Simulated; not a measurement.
Computed with an electronic-structure code, DFT PBE, scalar-relativistic, plane waves, PAW. All cells share a 420 eV cutoff and Γ-centred k meshes spaced at most about 0.3 Å⁻¹ (about 0.25 or finer for metals, 2π included). No spin polarisation.

All energies are static (0 K, no zero-point motion).

Two relaxed structures of CsH6:

1.

```
CELL_PARAMETERS angstrom
5.53361 0.00000 0.00000
-2.76681 4.79225 0.00000
0.00000 0.00000 9.17848
ATOMIC_POSITIONS crystal
Cs 0.00000 0.00000 0.00000
H 0.29138 0.92167 0.50000
H 0.07833 0.36971 0.50000
H 0.63029 0.70862 0.50000
H 0.92167 0.29138 0.50000
H 0.36971 0.07833 0.50000
H 0.70862 0.63029 0.50000
```

2.

```
CELL_PARAMETERS angstrom
5.58899 0.00000 0.00000
-2.79449 4.84020 0.00000
0.00000 0.00000 6.64011
ATOMIC_POSITIONS crystal
Cs 0.00000 0.00000 0.50000
H 0.50000 0.50000 0.05726
H 0.00000 0.50000 0.05726
H 0.50000 0.00000 0.05726
H 0.00000 0.50000 0.94274
H 0.50000 0.00000 0.94274
H 0.50000 0.50000 0.94274
```

Question: Which form is favoured at zero pressure, and by what margin per atom?

Answer: They are level within the accuracy (4 meV/atom apart, with cell 2 the lower in these runs). Cell 1 has space group P-62m (No. 189), 34.8 Å³/atom and no gap on its mesh; cell 2 has space group P6/mmm (No. 191), 25.7 Å³/atom and no gap. Counting H atoms around Cs (those within 1.25 times the shortest such distance or 1.15 times the sum of covalent radii, 1.27 where that leaves under three; a plus sign parts nearer from farther groups; the shortest distance is added where it exceeds 1.18 times the sum of covalent radii), cell 1 has Cs 12+12 from 5.0 Å and cell 2 has Cs 12+12 from 4.1 Å. Cell 1 and cell 2 both hold H–H pairs as short as in free H₂ molecules. Both come from invented guesses. Shaken at random and relaxed again, cell 2 came back. Checks on cell 2: imaginary modes on a 2×2×1 q mesh (to 79i cm⁻¹).

The k mesh leaves some 4 meV/atom of noise in the energy of each metallic cell. Weakly bound directions are ill-defined at this level, which has no dispersion term (P-62m), and this can change margins and order among such cells. With hydrogen, zero-point motion can shift such differences by 10 meV/atom or more. Cells without such a test can be saddle points.
